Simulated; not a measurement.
SnO as a honeycomb monolayer was put through the program (plane waves). The geometry is the r2SCAN minimum.

The cell:
```cif
data_structure
_symmetry_space_group_name_H-M 'P 1'
_symmetry_Int_Tables_number 1
_cell_length_a 3.3022
_cell_length_b 3.3022
_cell_length_c 25.8030
_cell_angle_alpha 90.000
_cell_angle_beta 90.000
_cell_angle_gamma 120.000
_cell_volume 243.68
loop_
_atom_site_label
_atom_site_type_symbol
_atom_site_fract_x
_atom_site_fract_y
_atom_site_fract_z
_atom_site_occupancy
Sn1 Sn 0.33333 0.66667 0.29849 1
O1 O 0.66667 0.33333 0.33709 1
```
Two periodic directions, a and b.

Abridged output:
```
scf.n_extra_bands = 4 over 10 filled bands (N_el = 20.0): the run solves 14 bands
Pseudopotential: Sn, paw, valence charge 14, recommended cutoff 420 eV
Pseudopotential: O, paw, valence charge 6, recommended cutoff 420 eV
Crystal: 2 atoms, lattice volume = 243.680 Å³
Basis set: ecut = 420 eV, 4851 PW (Γ)
Bands: 14, of which v1, the nominal top of the filled ones, is band 10 counted from 1 (9 counted from 0)
Symmetry: 6 space group operations
Space group: P3m1 (ITA 156)
k-points: 19 of 144 (time reversal used)
preconditioner: auto → none  [insulator: Δε(μ)=1.704 eV  σ=0.020 eV  ℏωp=10.6 eV]
SCF 1 converged in 7 iterations: F = -6591.010806 eV  dr2 = 2.73e-8
Free energy (F): -6591.010806 eV
Fermi energy:    -4.992035 eV
--- Forces (eV/Å), atoms counted from 1 ---
  atom   1  Sn      0.00000      0.00000    -0.42513
  atom   2  O       0.00000      0.00000      0.42512
--- 2D stress c σ (N/m, compression-positive) ---
        1.659877       0.000000       0.000000
        0.000000       1.659877       0.000000
        0.000000       0.000000       0.000000
  P = ½ c Tr σ = 1.6599 N/m
--- Band table (eV; the first three rows and the last of 19) ---
  k-point 0: bands = […, -26.4891, -24.2767, -12.5670, -8.4444, -8.4444, -7.2510, -4.1007, -0.8830 (-0.8982°), 0.0329, 0.4140]
  k-point 1: bands = […, -26.4908, -24.1981, -12.5284, -8.7312, -8.5023, -7.1323, -3.8165, -0.7538 (-0.7689°), 0.1534, 0.5335]
  k-point 2: bands = […, -26.4952, -23.9842, -12.4525, -9.2712, -8.6586, -6.9247, -3.1236, -0.3926 (-0.4052°), 0.3392, 0.6173]
  k-point 18: bands = […, -26.4579, -22.8795, -12.5880, -10.8829, -8.9199, -5.8045, -3.2741, -1.6718, 0.6843, 3.3898]
```

Problem. What input produced it? Give the YAML, leaving the band path aside.

Solution.
```yaml
crystal:
  # lattice and atoms as above
  periodic: [true, true, false]
kpoints:
  mp_grid: { grid: [12, 12, 1] }
hamiltonian:
  xc: pbe
scf:
  occupations: { method: fermi_dirac, width: 0.02 }
  n_extra_bands: 4
output:
  forces: true
  stress: true
  eigenvalues: true
```
The compression on the r2SCAN cell fits PBE, which tends to larger cells. A stress in N/m and a mesh with one point along c mark a sheet. A single point prints forces and stress when the output block asks for them. The lines shown narrow the functional down without fixing it; this is the one that was run. This is the file that was run; thresholds and some counts can't be read off the log exactly.

Run as `dft run input.yaml --threads 2 --pin off --max-ram 29491MiB --backend cpu --events-out ev --progress --plain --runs-dir out`. It took 4.9 s on 2 threads of AMD EPYC 7R13 Processor (Zen 3) (shared host); peak host memory 0.45 GiB.

All values are calculated for a non-magnetic cell, which may be hypothetical.

No spin-orbit coupling is included; it can move band edges with weight on the heavy atoms by tenths of an eV.
